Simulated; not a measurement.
Level of theory: DFT PBE, scalar-relativistic, plane waves, PAW. Several structures of TaAl4 were relaxed, and the powder pattern of one of them was computed from 10° to 70° in 2θ (λ = 1.5406 Å; lines under 1 % are left out).

Cu Kα1 powder pattern (kinematic, no thermal factors).
2θ (°) (relative intensity): 20.12 (56), 20.91 (100), 28.60 (4), 30.84 (2), 35.70 (55), 37.10 (24), 40.89 (23), 42.56 (41), 45.98 (13), 46.36 (14), 49.36 (12), 52.08 (2), 55.39 (16), 56.39 (15), 58.04 (13), 59.21 (8), 63.20 (3), 63.51 (11), 64.26 (3), 65.97 (4), 67.06 (1), 68.08 (4), 68.26 (1)

Task: Which structure gives it?
A.

```cif
data_structure
_symmetry_space_group_name_H-M 'I4mm'
_symmetry_Int_Tables_number 107
_cell_length_a 6.2369
_cell_length_b 6.2369
_cell_length_c 5.7936
_cell_angle_alpha 90.000
_cell_angle_beta 90.000
_cell_angle_gamma 90.000
_cell_volume 225.36
loop_
_atom_site_label
_atom_site_type_symbol
_atom_site_symmetry_multiplicity
_atom_site_Wyckoff_symbol
_atom_site_fract_x
_atom_site_fract_y
_atom_site_fract_z
_atom_site_occupancy
Ta1 Ta 2 a 0.00000 0.00000 0.97929 1
Al1 Al 8 c 0.23632 0.76368 0.25534 1
```

B.

```cif
data_structure
_symmetry_space_group_name_H-M 'I4/mmm'
_symmetry_Int_Tables_number 139
_cell_length_a 3.6377
_cell_length_b 3.6377
_cell_length_c 13.3321
_cell_angle_alpha 90.000
_cell_angle_beta 90.000
_cell_angle_gamma 90.000
_cell_volume 176.42
loop_
_atom_site_label
_atom_site_type_symbol
_atom_site_symmetry_multiplicity
_atom_site_Wyckoff_symbol
_atom_site_fract_x
_atom_site_fract_y
_atom_site_fract_z
_atom_site_occupancy
Ta1 Ta 2 a 0.00000 0.00000 0.00000 1
Al1 Al 4 e 0.00000 0.00000 0.40554 1
Al2 Al 4 d 0.50000 0.00000 0.25000 1
```

C.

```cif
data_structure
_symmetry_space_group_name_H-M 'R-3m:H'
_symmetry_Int_Tables_number 166
_cell_length_a 2.9626
_cell_length_b 2.9626
_cell_length_c 33.5124
_cell_angle_alpha 90.000
_cell_angle_beta 90.000
_cell_angle_gamma 120.000
_cell_volume 254.73
loop_
_atom_site_label
_atom_site_type_symbol
_atom_site_symmetry_multiplicity
_atom_site_Wyckoff_symbol
_atom_site_fract_x
_atom_site_fract_y
_atom_site_fract_z
_atom_site_occupancy
Ta1 Ta 3 a 0.00000 0.00000 0.00000 1
Al1 Al 6 c 0.33333 0.66667 0.26610 1
Al2 Al 6 c 0.00000 0.00000 0.19909 1
```

D.

```cif
data_structure
_symmetry_space_group_name_H-M 'P4/nbm:1'
_symmetry_Int_Tables_number 125
_cell_length_a 5.3875
_cell_length_b 5.3875
_cell_length_c 6.3772
_cell_angle_alpha 90.000
_cell_angle_beta 90.000
_cell_angle_gamma 90.000
_cell_volume 185.10
loop_
_atom_site_label
_atom_site_type_symbol
_atom_site_symmetry_multiplicity
_atom_site_Wyckoff_symbol
_atom_site_fract_x
_atom_site_fract_y
_atom_site_fract_z
_atom_site_occupancy
Ta1 Ta 2 a 0.50000 0.50000 0.00000 1
Al1 Al 8 m 0.68963 0.81037 0.30116 1
```

Result: A. Its strongest line, at 2θ = 20.91°, has d = λ/(2 sin θ) = 4.245 Å and is the (1 0 1) reflection of the conventional I4mm cell with a = 6.237 Å, c = 5.794 Å. The others have their strongest lines at 37.4° (B); 37.5° (C); 27.2° (D).

The cells needn't be stable.
